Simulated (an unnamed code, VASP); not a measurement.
# WC in VASP and in the unnamed code

File INCAR:

```
SYSTEM = WC
PREC = Accurate
ENCUT = 600
EDIFF = 1E-6
ISMEAR = 0
SIGMA = 0.1
LREAL = .False.
LASPH = .True.
NELM = 60
ALGO = Normal
ISIF = 3
LWAVE = .False.
LCHARG = .False.
GGA = PE
IBRION = 2
NSW = 90
EDIFFG = -0.04
```

File KPOINTS:

```
regular mesh
0
Gamma
  6 6 6
  0 0 0
```

Contents of POSCAR:

```
WC
1.0
    0.0000000000      3.1759218100      3.1759218100
    3.1759218100      0.0000000000      3.1759218100
    3.1759218100      3.1759218100      0.0000000000
W C
2 2
Direct
    0.5000000000      0.5000000000      0.5000000000
    0.7500000000      0.7500000000      0.7500000000
    0.0000000000      0.0000000000      0.0000000000
    0.2500000000      0.2500000000      0.2500000000
```

Input for the unnamed code:

```yaml
crystal:
  lattice:
    - [0.0, 3.17592181, 3.17592181]
    - [3.17592181, 0.0, 3.17592181]
    - [3.17592181, 3.17592181, 0.0]
  atoms:
    - { symbol: W, position: [0.5, 0.5, 0.5] }
    - { symbol: W, position: [0.75, 0.75, 0.75] }
    - { symbol: C, position: [0.0, 0.0, 0.0] }
    - { symbol: C, position: [0.25, 0.25, 0.25] }
basis:
  ecutwfc: 420
kpoints:
  mp_grid: { grid: [6, 6, 6] }
hamiltonian:
  xc: pbe
scf:
  occupations: { method: gaussian, width: 0.1 }
  lower_state_search: "off"
output:
  forces: true
  stress: true
  eigenvalues: true
relax:
  adjacent_minimum: "off"
  f_tol: 0.04
  max_steps: 70
  cell: { stress_tol: 0.4 }
```

Change from the starting cell: species swapped into the LiIn type (Fd-3m, No. 227).

Alike in both runs: task relaxation of cell and atoms; functional PBE; k mesh 6 × 6 × 6; occupations gaussian, width 0.1 eV; no spin polarisation.

|  | VASP | unnamed code |
| --- | --- | --- |
| version | VASP 6.6.1 | unnamed code |
| potentials or method | VASP PAW PBE potentials, release 64 (W_sv, C) | scalar-relativistic, plane waves, PAW |
| plane-wave cutoff (eV) | 600 | 420 |
| valence electrons in the cell | 36 | 36 |

```csv
,VASP,unnamed code,unnamed code less VASP
"gap on the k mesh at the Fermi level, each at its own relaxed structure (eV)",none,none,-
relaxed volume (Å³/atom),12.08,12.05,-0.033
relaxed cell length with the largest relative difference (Å),4.088,4.084,-0.0037
energy change over the relaxation (meV/atom),-589,-598,-9.4
```

A gap of «none» marks a metal or a gap that the smearing closes.

Caveats: the volume moved by over 15 %. The runs have no spin-orbit coupling, so splittings on W are missing.

Time and hardware:

- unnamed code: 7.7 s of wall time on 1 thread of an Intel Xeon Platinum 8375C (Ice Lake), started by `dft run input.yaml --threads 1 --pin off --max-ram 2048MiB --backend cpu --events-out ev --progress --plain --runs-dir out`.

Each time is that of a single run on a host shared with other jobs, which can slow it. The unnamed code's time covers its whole relaxation, of 6 steps. The unnamed code was a development build.
